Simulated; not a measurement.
**Al started in the widest void in wurtzite AlN, 97 atoms, charge +1**

All numbers come from an electronic-structure code (PAW, plane waves, no spin–orbit coupling) at the single k point (¼, ¼, ¼) without its symmetry partners. The atoms were relaxed with PBEsol in a fixed cell; other functionals are single points on those atoms unless said otherwise. The valence top and gap of the host come from its small cell on a dense mesh, with the band extrema sought between the mesh points, lined up by the mean potential, PBEsol gap 4.09 eV, HSE06 gap 5.54 eV. The charge correction uses an assumed dielectric constant of 8.5.

Cell: a = 9.341 Å, b = 10.787 Å, c = 9.967 Å, α = 90.00°, β = 90.00°, γ = 90.00°.

Nearest atoms after relaxation, from the placed atom (for vacancies from the middle of the vacant sites): N at 1.85 Å, N at 1.97 Å, N at 1.97 Å, Al at 2.36 Å, Al at 2.38 Å, Al at 2.38 Å, Al at 2.50 Å, Al at 2.51 Å.

Chemical potentials μ are those of reference phases of the elements at zero temperature by the same functional (the usual solids, diamond for C, grey Sn, and the molecules H2, N2, O2, F2, Cl2, Br2 and S8).

| functional | E(defect) − E(host) − Σ nμ + q·E_VBM (eV) | monopole (eV) | alignment (eV) | formation energy at E_F = VBM (eV) | moment (μB) | wall time, shared host |
| --- | --- | --- | --- | --- | --- | --- |
| PBEsol | 4.90 | 0.24 | 0.07 | 5.21 | 0 (no spin) | 3.2 min on 7 threads of Neoverse-V2 (relaxation) |
| HSE06 | 4.51 | 0.24 | 0.08 | 4.83 | 0 (no spin) | 5.1 min on 7 threads of Neoverse-V2 |

HSE06 one-electron levels near the gap (the ten most localised at most), from the host's valence top, not corrected for the charge's images:

```csv
level (eV),spin,filling,atoms sharing it,element of the atom with most weight
-0.22,both,2.00,49.6,spread
-0.19,both,2.00,47.7,spread
-0.08,both,2.00,44.3,spread
3.09,both,2.00,7.6,Al
```

All elements are taken at their own reference at once; growth conditions shift these energies, within the limits that competing phases set.

One k point and a cell of this size can leave errors of several tenths of an eV in such numbers.

The extra Al is costly to insert even with metallic Al as its reservoir, the most favourable source for a cation interstitial. Its closest N neighbours lie at ordinary Al–N bond lengths, but several Al atoms are much nearer than cations normally sit in AlN, so cation repulsion and lattice strain probably account for much of the energy.

In the +1 state, two of the added atom's three valence electrons remain in a filled level near mid-gap. Its largest weight on Al and its spread over several atoms suggest a cation-derived state of Al 3s and 3p character, in which shared electrons partly offset the repulsion between the crowded Al atoms. This is a deep donor level, not a shallow one. With the Fermi level at the valence top, giving up these two electrons should be favourable, so +3, the closed-shell ion, is probably the preferred state there. The +1 energy alone fixes neither the donor transition levels nor how strongly the interstitial compensates acceptors.
